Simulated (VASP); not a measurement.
# InGaN2 in VASP: how settings move the PBEsol single point

Aim: see what changed inputs do to the PBEsol single point of an ordered 4-atom cell of InGaN2 on the zincblende lattice. This is a trial cell built on a prototype, not taken from a measured structure, and it needn't be the compound's ground state.

Code: VASP 6.6.1. PAW datasets, plane waves. The cell comes from a prototype generator: it can be a known phase or a hypothetical one. Spin polarisation is off.

## 1. The cell

The cell comes from an earlier relaxation with r2SCAN in another program.

The symmetry is R3m (No. 160, trigonal); a = 3.354 Å, c = 16.571 Å in the conventional setting, 13.46 Å³ an atom. Near Ga stand 4 N at 1.92–2.03 Å; near In stand 4 N at 2.11–2.17 Å; near N stand 3 Ga at 2.03 Å and 1 In at 2.17 Å; near N stand 1 Ga at 1.92 Å and 3 In at 2.11 Å.

The structure in full:

```cif
data_structure
_symmetry_space_group_name_H-M 'P 1'
_symmetry_Int_Tables_number 1
_cell_length_a 5.8532
_cell_length_b 5.8532
_cell_length_c 5.8532
_cell_angle_alpha 33.301
_cell_angle_beta 33.301
_cell_angle_gamma 33.301
_cell_volume 53.82
loop_
_atom_site_label
_atom_site_type_symbol
_atom_site_fract_x
_atom_site_fract_y
_atom_site_fract_z
_atom_site_occupancy
Ga1 Ga 0.99897 0.99897 0.99897 1
In1 In 0.49947 0.49947 0.49947 1
N1 N 0.36841 0.36841 0.36841 1
N2 N 0.88315 0.88315 0.88315 1
```

## 2. The reference run

INCAR

```
ENCUT = 520.000000
SIGMA = 0.010000
EDIFF = 1.00e-07
GGA = PS
PREC = Accurate
IBRION = -1
ISIF = 2
ISMEAR = 0
NBANDS = 26
NELM = 120
NSW = 0
LASPH = .TRUE.
LCHARG = .FALSE.
LWAVE = .FALSE.
LREAL = .FALSE.
```

KPOINTS

```
KPOINTS created by Atomic Simulation Environment
0
Gamma
8 8 8
0 0 0
```

POSCAR

```
Ga In N
 1.0000000000000000
     1.6771431273438184    0.9682990360414843    5.5235296960163058
    -1.6771431273438184    0.9682990360414843    5.5235296960163058
     0.0000000000000000   -1.9365980720829685    5.5235296960163058
 Ga  In  N
   1   1   2
Cartesian
  1.6771431273438184  0.9682990360414842  5.5064227419356051
 -0.0000000000000000  0.0000000000000000  8.2765421041966842
 -0.0000000000000000 -0.0000000000000000  6.1048101186065225
  0.0000000000000001 -0.0000000000000001 14.6342856353631028
```

A file KPOINTS_OPT adds named points for the levels; it doesn't enter the self-consistent loop.

Potentials: the recommended PBE PAW datasets, 36 valence electrons.

Launch:

```bash
> mpirun -np 1 vasp_std
```

The closing lines of the self-consistent loop in OSZICAR:

```text
DAV:  13    -0.243777779222E+02   -0.24058E-05   -0.41881E-05  3830   0.522E-02    0.931E-03
DAV:  14    -0.243777777498E+02    0.17240E-06   -0.23919E-06  4320   0.153E-02    0.154E-03
DAV:  15    -0.243777777865E+02   -0.36685E-07   -0.20476E-07  3100   0.717E-03
   1 F= -.24377778E+02 E0= -.24377778E+02  d E =-.345270E-23
```

It took 3.8 min on 1 MPI rank of Intel Xeon Platinum 8488C, shared host; peak memory 0.36 GiB.

It gives: energy (σ→0) -24.3778 eV, pressure -0.57 GPa, gap on the mesh 0.17 eV.

## 3. Try 1

INCAR

```
ENCUT = 520.000000
EDIFF = 1.00e-07
GGA = PS
PREC = Accurate
IBRION = -1
ISIF = 2
NBANDS = 26
NELM = 120
NSW = 0
LASPH = .TRUE.
LCHARG = .FALSE.
LWAVE = .FALSE.
LREAL = .FALSE.
NELECT = 36.02
ISMEAR = 2
SIGMA = 0.1
```

KPOINTS is that of step 2.

POSCAR is that of step 2.

Launch:

```bash
> mpirun -np 1 vasp_std
```

Printed to the terminal (iteration lines stand in OSZICAR):

```text
POSCAR found type information on POSCAR GaInN
 POSCAR found :  3 types and       4 ions
 -----------------------------------------------------------------------------
|                                                                             |
|                                                                             |
|     You enforced a specific xc type in the INCAR file but a different       |
|     I HOPE YOU KNOW WHAT YOU ARE DOING!                                     |
|                                                                             |
 -----------------------------------------------------------------------------

 LDA part: xc-table for (Slater+PW92), standard interpolation
 POSCAR, INCAR and KPOINTS ok, starting setup
 FFT: planning ... GRIDC
 FFT: planning ... GRID_SOFT
 FFT: planning ... GRID
 WAVECAR not read
 entering main loop
 the old and the new charge density differ
    0.127E+01
```

OSZICAR:

```text
N       E                     dE             d eps       ncg     rms          rms(c)
DAV:   1     0.303427920672E+03    0.30343E+03   -0.17920E+04  3692   0.223E+03
DAV:   2     0.118190976094E+02   -0.29161E+03   -0.27692E+03  3652   0.460E+02
DAV:   3    -0.264619150579E+02   -0.38281E+02   -0.37621E+02  3848   0.153E+02
DAV:   4    -0.281089793251E+02   -0.16471E+01   -0.16358E+01  4354   0.332E+01
DAV:   5    -0.281528164797E+02   -0.43837E-01   -0.43786E-01  4244   0.529E+00    0.127E+01
DAV:   6    -0.242412697201E+02    0.39115E+01   -0.10703E+01  5926   0.501E+01    0.669E+00
DAV:   7    -0.242882176298E+02   -0.46948E-01   -0.13535E+00  3546   0.899E+00    0.289E+00
DAV:   8    -0.242507491432E+02    0.37468E-01   -0.10599E-01  5274   0.350E+00    0.116E+00
DAV:   9    -0.242391431368E+02    0.11606E-01   -0.17389E-02  5500   0.228E+00    0.268E-01
DAV:  10    -0.242389035307E+02    0.23961E-03   -0.22561E-03  4424   0.458E-01    0.147E-01
DAV:  11    -0.242390546566E+02   -0.15113E-03   -0.11156E-03  5190   0.337E-01    0.735E-02
DAV:  12    -0.242390047155E+02    0.49941E-04   -0.17777E-04  5440   0.174E-01    0.265E-02
DAV:  13    -0.242390071499E+02   -0.24344E-05   -0.41801E-05  3786   0.520E-02    0.928E-03
DAV:  14    -0.242390069841E+02    0.16579E-06   -0.24046E-06  4348   0.153E-02    0.153E-03
DAV:  15    -0.242390070233E+02   -0.39125E-07   -0.20222E-07  3098   0.719E-03
   1 F= -.24239007E+02 E0= -.24238946E+02  d E =-.245018E-03
```

OUTCAR, selected sections:

```text
k-points           NKPTS =     65   k-points in BZ     NKDIM =     65   number of bands    NBANDS=     26

   NELECT =      36.0200    total number of electrons

   dimension x,y,z NGX =    48 NGY =   48 NGZ =   48
   dimension x,y,z NGXF=    96 NGYF=   96 NGZF=   96

  energy-cutoff  :      520.00
  volume of cell :       53.82
      direct lattice vectors                 reciprocal lattice vectors
     1.677143127  0.968299036  5.523529696     0.298126017  0.172123136  0.060347885
    -1.677143127  0.968299036  5.523529696    -0.298126017  0.172123136  0.060347885
     0.000000000 -1.936598072  5.523529696     0.000000000 -0.344246272  0.060347885

 k-points in reciprocal lattice and weights: KPOINTS created by Atomic Simulation Env
   0.00000000  0.00000000  0.00000000       0.002
   0.12500000 -0.00000000  0.00000000       0.012
   0.25000000 -0.00000000  0.00000000       0.012
   0.37500000  0.00000000  0.00000000       0.012
   0.50000000 -0.00000000  0.00000000       0.006
   0.12500000  0.12500000  0.00000000       0.012
   0.25000000  0.12500000  0.00000000       0.023
   0.37500000  0.12500000  0.00000000       0.023
[... 57 more k-points ...]

 E-fermi :   7.4442

 k-point     1 :       0.0000    0.0000    0.0000
  band No.  band energies     occupation
      1      -9.3149      2.00000
      2      -8.9479      2.00000
      3      -7.6216      2.00000
      4      -7.6216      2.00000
      5      -7.5897      2.00000
      6      -7.4806      2.00000
      7      -7.4806      2.00000
      8      -7.2993      2.00000
      9      -7.2993      2.00000
     10      -6.9489      2.00000
     11      -6.9489      2.00000
     12      -5.7082      2.00000
     13      -0.6773      2.00000
     14       4.8306      2.00000
     15       4.8306      2.00000
     16       5.7160      2.00000
     17       6.0096      2.00000
     18       6.0096      2.00000
     19       6.1808      2.00000
     20       9.5741      0.00000
     21      13.1205      0.00000
     22      15.0467      0.00000
     23      15.0467      0.00000
     24      15.7045      0.00000
     25      16.3885      0.00000
     26      16.3885      0.00000

 k-point     2 :       0.1250   -0.0000    0.0000
  band No.  band energies     occupation
      1      -9.2385      2.00000
      2      -8.9270      2.00000
      3      -7.6015      2.00000
      4      -7.5810      2.00000
      5      -7.5644      2.00000
      6      -7.4664      2.00000
      7      -7.4620      2.00000
      8      -7.2713      2.00000
      9      -7.2675      2.00000
     10      -6.9841      2.00000
     11      -6.9547      2.00000
     12      -5.5907      2.00000
     13      -0.4580      2.00000
     14       3.8074      2.00000
     15       4.6533      2.00000
     16       4.6747      2.00000
     17       5.6405      2.00000
     18       5.7831      2.00000
     19       7.4858      0.22777
     20      10.3299      0.00000
     21      12.8679      0.00000
     22      14.3433      0.00000
     23      15.2461      0.00000
     24      15.3889      0.00000
     25      16.2974      0.00000
     26      16.5406      0.00000

[... the tables of k-points 3 to 65 left out ...]

  Total        0.1135572      0.1135572      0.0997096     -0.0000000      0.0000000      0.0000000
  in kB        3.3804749      3.3804749      2.9682452     -0.0000000      0.0000000      0.0000000
  external PRESSURE =       3.2430650 kB  Pullay stress =       0.0000000 kB

 POSITION                                       TOTAL-FORCE (eV/Angst)
 -----------------------------------------------------------------------------------
      0.00000      0.00000     16.55348         0.000000      0.000000      0.050901
      0.00000      0.00000      8.27654         0.000000      0.000000     -0.038015
      0.00000      0.00000      6.10481         0.000000     -0.000000      0.006191
      0.00000      0.00000     14.63429         0.000000     -0.000000     -0.019077
 -----------------------------------------------------------------------------------
    total drift:                                0.000000     -0.000000     -0.000385

  FREE ENERGIE OF THE ION-ELECTRON SYSTEM (eV)
  ---------------------------------------------------
  free  energy   TOTEN  =       -24.2390070233 eV

  energy  without entropy=      -24.2387620054  energy(sigma->0) =      -24.23894577
```

Run time: 3.6 min. Hardware: 1 MPI rank of Intel Xeon Platinum 8488C, shared host; peak memory 0.36 GiB.

Changed: NELECT = 36.02, ISMEAR = 2, SIGMA = 0.1. The run ends normally. Its total energy is on another scale than the reference's; the pressure goes from -0.6 to 0.3 GPa. Methfessel–Paxton smearing doesn't suit an insulator: it can give occupations over two and under zero at the band edges, with a Fermi level inside a band. The pressure of a charged cell depends on the background and is no physical response. The cell is charged, with a uniform background to balance it.

## 4. Side by side

| run | changed | ending | energy change (meV/atom) | pressure (GPa) | gap on the mesh (eV; negative: overlap) | electronic steps | time | usable |
| --- | --- | --- | --- | --- | --- | --- | --- | --- |
| ref. | – | converged | 0 | -0.6 | 0.17 | 15 | 3.8 min | yes |
| 1 | NELECT = 36.02, ISMEAR = 2, SIGMA = 0.1 | converged | – | 0.3 | – | 15 | 3.6 min | no |

The altered input ended normally, but is faulty or unsound.
